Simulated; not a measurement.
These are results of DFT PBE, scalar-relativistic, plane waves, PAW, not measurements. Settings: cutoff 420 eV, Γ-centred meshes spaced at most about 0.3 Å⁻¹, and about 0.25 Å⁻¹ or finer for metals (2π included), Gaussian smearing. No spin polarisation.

These are static total energies at zero pressure.

Two forms of IrAu were relaxed alike.

A.

```yaml
crystal:
  lattice:
    - [3.18621, 0.00000, 0.00000]
    - [0.00000, 3.18621, 0.00000]
    - [0.00000, 0.00000, 3.18621]
  atoms:
    - { symbol: Ir, position: [0.50000, 0.50000, 0.50000] }
    - { symbol: Au, position: [0.00000, 0.00000, 0.00000] }
```

B.

```yaml
crystal:
  lattice:
    - [1.41460, 0.81672, 4.62289]
    - [-1.41460, 0.81672, 4.62289]
    - [0.00000, -1.63344, 4.62289]
  atoms:
    - { symbol: Ir, position: [0.00000, 0.00000, 0.00000] }
    - { symbol: Au, position: [0.50000, 0.50000, 0.50000] }
```

Task: Which would you expect to be lower, and how large is the difference?

Result: B is lower, by 241 meV/atom. A has the caesium chloride type, space group Pm-3m (No. 221), 16.2 Å³/atom and no gap on its mesh; B has the CuPt (L1_1) type, space group R-3m (No. 166), 16.0 Å³/atom and no gap. Counting all near atoms (those within 1.25 times the shortest distance at each site; a plus sign parts nearer from farther groups), A has Ir 8+6, Au 8+6 and B has Ir 12, Au 12. Even the lower one lies +0.38 eV/atom against the reference forms of the elements (uncorrected), so neither is stable at this level. Both come from invented guesses.

These runs have no spin–orbit coupling, which can matter for Au and Ir. Cells relaxed within their symmetry can be saddle points.
